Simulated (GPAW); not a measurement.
# CeS (Fm-3m) in GPAW: a series of runs

One crystal, CeS, is run at these levels: LDA+U, PBE; tasks: single point.

All numbers are computed with GPAW 26.7.0; they aren't measurements. Logs are shortened: lines on timing, memory, paths and dates and some standing lists are left out, and cuts for length are marked. The log counts tension as positive stress, the text compression.

**1. The structure**

The structure is cubic, space group Fm-3m (No. 225). Conventional cell: a = 5.766 Å, b = 5.766 Å, c = 5.766 Å, α = 90.00°, β = 90.00°, γ = 90.00°. Ce (site symmetry m-3m) is surrounded by 6 S at 2.88 Å. S (site symmetry m-3m) is surrounded by 6 Ce at 2.88 Å.

The cell comes from a database or a generator and needn't be the stable form of this composition.

**2. Single point, LDA+U**

run.py

```python
from ase.dft.bandgap import bandgap
from ase.io import read, write
from ase.units import Bohr, GPa
from gpaw import GPAW, PW
from gpaw.elf import elf_from_dft_calculation

atoms = read('CeS.xyz')

calc = GPAW(mode=PW(800),
            xc='LDA',
            kpts={'size': (6, 6, 6), 'gamma': True},
            occupations={'name': 'methfessel-paxton', 'order': 0, 'width': 0.05},
            setups={'Ce': ':f,6.0'},
            nbands=22,
            convergence={'density': 1e-05, 'energy': 1e-05},
            maxiter=150,
            txt='gpaw.txt')
atoms.calc = calc
energy = atoms.get_potential_energy()
forces = atoms.get_forces()
stress = atoms.get_stress()
calc.write('gs.gpw')
write('result.traj', atoms)
print(f'Energy: {energy:.6f} eV')
print('Forces (eV/A):')
print(forces.round(4))
print('Stress (GPa):', (stress / GPa).round(3))
print('Fermi level:', round(calc.get_fermi_level(), 4), 'eV')
print(f'Gap: {bandgap(calc)[0]:.4f} eV, direct: {bandgap(calc, direct=True)[0]:.4f} eV')

# fields on the real-space grid
write('density.cube', atoms, data=calc.get_pseudo_density() * Bohr**3)
write('potential.cube', atoms, data=calc.get_electrostatic_potential())
write('elf.cube', atoms, data=elf_from_dft_calculation(calc).data)
```

CeS.xyz

```xyz
2
Lattice="0.0000000000 2.8830000200 2.8830000200 2.8830000200 0.0000000000 2.8830000200 2.8830000200 2.8830000200 0.0000000000" Properties=species:S:1:pos:R:3 pbc="T T T"
Ce     2.8830000200      2.8830000200      2.8830000200
S      0.0000000000      0.0000000000      0.0000000000
```

Potentials or basis: the program's PAW data sets (release 1.2.1) made for this functional, pw.

The run is started by

```console
$ OMP_NUM_THREADS=1 python run.py
```

gpaw.txt:

```text
__  _  _
 | _ |_)|_||  |
 |__||  | ||/\| - 26.7.0

Input parameters:
  mode=PW(ecut=800.0),
  convergence={'density': 1e-05, 'energy': 1e-05},
  kpts=MonkhorstPack(size=(6, 6, 6), gamma=True),
  maxiter=150,
  nbands=22,
  occupations=Occupations(name='methfessel-paxton', order=0, width=0.05),
  setups={'Ce': ':f,6.0'},
  xc=XC(name='LDA')

Diagonalizing LCAO Hamiltonian
Converting LCAO to pw mode

                Ce

       S

Atoms  # Å, Bohr magnetons
|   | symbol |        x |        y |        z |    initial magnetic moments |
|---|--------|----------|----------|----------|-----------------------------|
| 0 |     Ce | 2.883000 | 2.883000 | 2.883000 | ( 0.0000,  0.0000,  0.0000) |
| 1 |      S | 0.000000 | 0.000000 | 0.000000 | ( 0.0000,  0.0000,  0.0000) |

Unit cell  # Å
| periodic |        x |        y |        z |  lengths |    angles |
|----------|----------|----------|----------|----------|-----------|
|      yes | 0.000000 | 2.883000 | 2.883000 | 4.077178 | 60.000000 |
|      yes | 2.883000 | 0.000000 | 2.883000 | 4.077178 | 60.000000 |
|      yes | 2.883000 | 2.883000 | 0.000000 | 4.077178 | 60.000000 |

Number of symmetries: 48
Symmetry operations  # r_c * U_cc + t_c -> r_c
|    | kind |            matrix            |
|----|------|------------------------------|
|  0 |  σ   |  1, 0, 0,  1, 0,-1,  1,-1, 0 |
|  1 |  C2  |  1, 0, 0,  1,-1, 0,  1, 0,-1 |
|  2 |  E   |  1, 0, 0,  0, 1, 0,  0, 0, 1 |
|  3 |  σ   |  1, 0, 0,  0, 0, 1,  0, 1, 0 |
|  4 |  C4  |  1, 0,-1,  1, 0, 0,  1,-1, 0 |
|  5 |  S6  |  1, 0,-1,  1,-1, 0,  1, 0, 0 |
|  6 |  σ   |  1, 0,-1,  0, 1,-1,  0, 0,-1 |
|  7 |  C3  |  1, 0,-1,  0, 0,-1,  0, 1,-1 |
|  8 |  S6  |  1,-1, 0,  1, 0, 0,  1, 0,-1 |
|  9 |  C4  |  1,-1, 0,  1, 0,-1,  1, 0, 0 |
| 10 |  C3  |  1,-1, 0,  0,-1, 1,  0,-1, 0 |
| 11 |  σ   |  1,-1, 0,  0,-1, 0,  0,-1, 1 |
| 12 |  σ   |  0, 1, 0,  1, 0, 0,  0, 0, 1 |
| 13 |  C4  |  0, 1, 0,  0, 1,-1, -1, 1, 0 |
| 14 |  C3  |  0, 1, 0,  0, 0, 1,  1, 0, 0 |
| 15 |  S6  |  0, 1, 0, -1, 1, 0,  0, 1,-1 |
| 16 |  C2  |  0, 1,-1,  1, 0,-1,  0, 0,-1 |
| 17 |  σ   |  0, 1,-1,  0, 1, 0, -1, 1, 0 |
| 18 |  S4  |  0, 1,-1,  0, 0,-1,  1, 0,-1 |
| 19 |  C4  |  0, 1,-1, -1, 1, 0,  0, 1, 0 |
| 20 |  C3  |  0, 0, 1,  1, 0, 0,  0, 1, 0 |
| 21 |  σ   |  0, 0, 1,  0, 1, 0,  1, 0, 0 |
| 22 |  S6  |  0, 0, 1,  0,-1, 1, -1, 0, 1 |
| 23 |  C4  |  0, 0, 1, -1, 0, 1,  0,-1, 1 |
| 24 |  S4  |  0, 0,-1,  1, 0,-1,  0, 1,-1 |
| 25 |  C3  |  0, 0,-1,  0, 1,-1,  1, 0,-1 |
| 26 |  C2  |  0, 0,-1,  0,-1, 0, -1, 0, 0 |
| 27 |  S6  |  0, 0,-1, -1, 0, 0,  0,-1, 0 |
| 28 |  S4  |  0,-1, 1,  1,-1, 0,  0,-1, 0 |
| 29 |  C4  |  0,-1, 1,  0, 0, 1, -1, 0, 1 |
| 30 |  C2  |  0,-1, 1,  0,-1, 0,  1,-1, 0 |
| 31 |  σ   |  0,-1, 1, -1, 0, 1,  0, 0, 1 |
| 32 |  C3  |  0,-1, 0,  1,-1, 0,  0,-1, 1 |
| 33 |  S6  |  0,-1, 0,  0, 0,-1, -1, 0, 0 |
| 34 |  S4  |  0,-1, 0,  0,-1, 1,  1,-1, 0 |
| 35 |  C2  |  0,-1, 0, -1, 0, 0,  0, 0,-1 |
| 36 |  C2  | -1, 1, 0,  0, 1, 0,  0, 1,-1 |
| 37 |  S6  | -1, 1, 0,  0, 1,-1,  0, 1, 0 |
| 38 |  S4  | -1, 1, 0, -1, 0, 1, -1, 0, 0 |
| 39 |  C3  | -1, 1, 0, -1, 0, 0, -1, 0, 1 |
| 40 |  S6  | -1, 0, 1,  0, 0, 1,  0,-1, 1 |
| 41 |  C2  | -1, 0, 1,  0,-1, 1,  0, 0, 1 |
| 42 |  C3  | -1, 0, 1, -1, 1, 0, -1, 0, 0 |
| 43 |  S4  | -1, 0, 1, -1, 0, 0, -1, 1, 0 |
| 44 |  C2  | -1, 0, 0,  0, 0,-1,  0,-1, 0 |
| 45 |  i   | -1, 0, 0,  0,-1, 0,  0, 0,-1 |
| 46 |  σ   | -1, 0, 0, -1, 1, 0, -1, 0, 1 |
| 47 |  C2  | -1, 0, 0, -1, 0, 1, -1, 1, 0 |

[... 74 lines left out ...]

    Using partial waves for Ce as LCAO basis

  S:
    name:    Sulfur
    Z:       16.0
    valence: 6
    core:    10
    charge:  0.0  # [|e|]
    compensation charges:
      type: gauss
      rc: 0.24  # [Å]
      lmax: 2
    cutoffs:
      filter: 1.77  # [Å]
      core: 1.66  # [Å]
    projectors
    | kind |    occ | energy [eV] | rcut [Å] |
    |------|--------|-------------|----------|
    |   3s |  2.000 |     -17.278 |    0.974 |
    |   3p |  4.000 |      -7.106 |    0.979 |
    |    s |        |       9.933 |    0.974 |
    |    p |        |      20.105 |    0.979 |
    |    d |        |       0.000 |    0.900 |

    Using partial waves for S as LCAO basis

Reference energy: -251750.135869  # eV

eigensolver:
  PPCG
  Converge bands: occupied
  niter=2

density mixing:
  MSR1-Mixer
  Pratt-step length: 0.05
  Maximum mixing coefficient: 0.75
  Old densities: 10
  SVD Regularization: 0.005
  Good broyden scale: 1.0
  Trust region scale: 1.0
  Backstep threshold: 4.0
  History deletion threshold: 6.0
  Fourier metric: weight=20.0, sigma=0.015

occupation numbers:
  Methfessel-Paxton:
    width: 0.0500  # eV
    order: 0

poisson solver:
  ecut: 6400.0  # eV

xc functional:
  name: None

convergence criteria:
- Maximum integral of absolute [dens]ity change: 1e-05 electrons / valence electron
- Maximum [total energy] change in last 3 cyles: 1e-05 eV / valence electron
- Maximum integral of absolute [eigenst]ate change: 4e-08 eV^2 / valence electron
maximum number of iterations: 150

SCF iterations
|iter     | |      energy | eigst |  dens |
|---------|-|-------------|-------|-------|
|iter:   1| |  -15.020036 | +0.12 |       |
|iter:   2| |  -14.384768 | -2.17 | -1.01 |
|iter:   3| |  -14.170737 | -0.36 | -1.07 |
|iter:   4| |  -12.923438 | -1.25 | -0.92 |
|iter:   5| |  -12.922607 | -3.25 | -1.85 |
|iter:   6| |  -12.937203 | -3.55 | -2.02 |
|iter:   7| |  -12.930419 | -3.35 | -2.03 |
|iter:   8| |  -12.931014 | -5.20 | -3.11 |
|iter:   9| |  -12.931819 | -5.18 | -3.38 |
|iter:  10| |  -12.931936 | -5.86 | -3.53 |
|iter:  11| |  -12.931977c| -6.38 | -4.02 |
|iter:  12| |  -12.931980c| -6.88 | -4.43 |
|iter:  13| |  -12.931979c| -7.89c| -5.19c|

Converged in 13 steps
Energy contributions relative to reference atoms: (reference = -251750.135869)

Energy contributions:
  Kinetic:         -32.189310
  Coulomb:          25.793447
  Zero:              1.278532
  External:          0.000000
  Xc:               -7.812195
  Entropy:          -0.004908
  Spinorbit:         0.000000
  ----------------------------
  Free energy:     -12.934433
  Extrapolated:    -12.931979

dipole moment: (-18.424467, -18.424467, -18.424467)  # |e|*Ang

Fermi level: 10.645
Eigenvalues  # (at kpt = [0.000, 0.000, 0.000])
| band index |      eig [eV] | occ [0-2] |
|------------|---------------|-----------|
|          0 |       -25.749 |     2.000 |
|        ... |               |           |
|          3 |        -8.001 |     2.000 |
|          4 |        -3.471 |     2.000 |
|          5 |         7.275 |     2.000 |
|          6 |         7.275 |     2.000 |
|          7 |         7.275 |     2.000 |
|          8 |        10.379 |     2.000 |
[... 8 lines left out ...]
|         17 |        11.666 |     0.000 |
|         18 |        11.666 |     0.000 |
|        ... |               |           |
|         21 |        18.069 |     0.000 |

No gap
No difference between direct/indirect transitions

Forces  # eV/Ang
|       x |        y |        z |
|---------|----------|----------|
| 0.00000 | -0.00000 | -0.00000 |  # Ce   0
| 0.00000 |  0.00000 |  0.00000 |  # S    1

Stress tensor  # eV/Ang^3
|        x |        y |        z |
|----------|----------|----------|
| 0.072404 | 0.000000 | 0.000000 |
| 0.000000 | 0.072404 | 0.000000 |
| 0.000000 | 0.000000 | 0.072404 |

# Writing to gs.gpw (mode='')
```

Wall time 22 s (1 thread of Arm Neoverse V2, shared host); peak memory 0.2 GiB.

Results:

```yaml
Free_energy: -12.9344 eV
Pressure: -11.6 GPa
Band_gap_on_the_k_mesh: none (metal or under the smearing width)
```

Caveat: one-centre terms of the f shell are cut off; the run has no spin polarisation; U without spin polarisation on a metal has little footing.

**3. Single point, PBE, collinear spin, zero start**

run.py

```python
from ase.dft.bandgap import bandgap
from ase.io import read, write
from ase.units import Bohr, GPa
from gpaw import GPAW, PW
from gpaw.elf import elf_from_dft_calculation

atoms = read('POSCAR')
atoms.set_initial_magnetic_moments([0.0, 0.0])

calc = GPAW(mode=PW(800),
            xc='PBE',
            kpts={'size': (6, 6, 6), 'gamma': True},
            occupations={'name': 'methfessel-paxton', 'order': 0, 'width': 0.05, 'fixmagmom': True},
            spinpol=True,
            nbands=22,
            convergence={'density': 1e-05, 'energy': 1e-05},
            maxiter=150,
            txt='gpaw.txt')
atoms.calc = calc
energy = atoms.get_potential_energy()
forces = atoms.get_forces()
stress = atoms.get_stress()
calc.write('gs.gpw')
write('result.traj', atoms)
print(f'Energy: {energy:.6f} eV')
print('Forces (eV/A):')
print(forces.round(4))
print('Stress (GPa):', (stress / GPa).round(3))
print('Moments:', calc.get_magnetic_moments().round(3))
print('Fermi levels:', calc.get_fermi_levels().round(4), 'eV')

# fields on the real-space grid
write('density.cube', atoms, data=calc.get_pseudo_density() * Bohr**3)
write('potential.cube', atoms, data=calc.get_electrostatic_potential())
write('spin.cube', atoms, data=(calc.get_pseudo_density(spin=0) - calc.get_pseudo_density(spin=1)) * Bohr**3)
write('elf.cube', atoms, data=elf_from_dft_calculation(calc).data)
```

POSCAR

```
CeS
1.0
    0.0000000000      2.8830000200      2.8830000200
    2.8830000200      0.0000000000      2.8830000200
    2.8830000200      2.8830000200      0.0000000000
Ce S
1 1
Direct
    0.5000000000      0.5000000000      0.5000000000
    0.0000000000      0.0000000000      0.0000000000
```

Potentials or basis: GPAW PAW data sets (gpaw-data 1.2.1), pw.

The run is started by

```console
$ OMP_NUM_THREADS=1 python run.py
```

Run time: 39 s. Hardware: 1 thread of Arm Neoverse V2, shared host; peak memory 0.23 GiB.

It converged, with:

```yaml
Free_energy: -13.9110 eV
Pressure: -3.1 GPa
Net_moment: 0.00 μB per cell
```

Caveat: one-centre terms of the f shell are cut off; the gap line of the log is wrong at fixed moment; the magnetic or orbital state may not be the lowest; spin-orbit coupling is left out, which moves the levels of the heavy elements; the total moment is fixed, so each spin has its own Fermi level; without U or exact exchange the f levels are misplaced, which can close gaps and shift moments and volumes. The state reached can hang on the start; a lower one may exist.
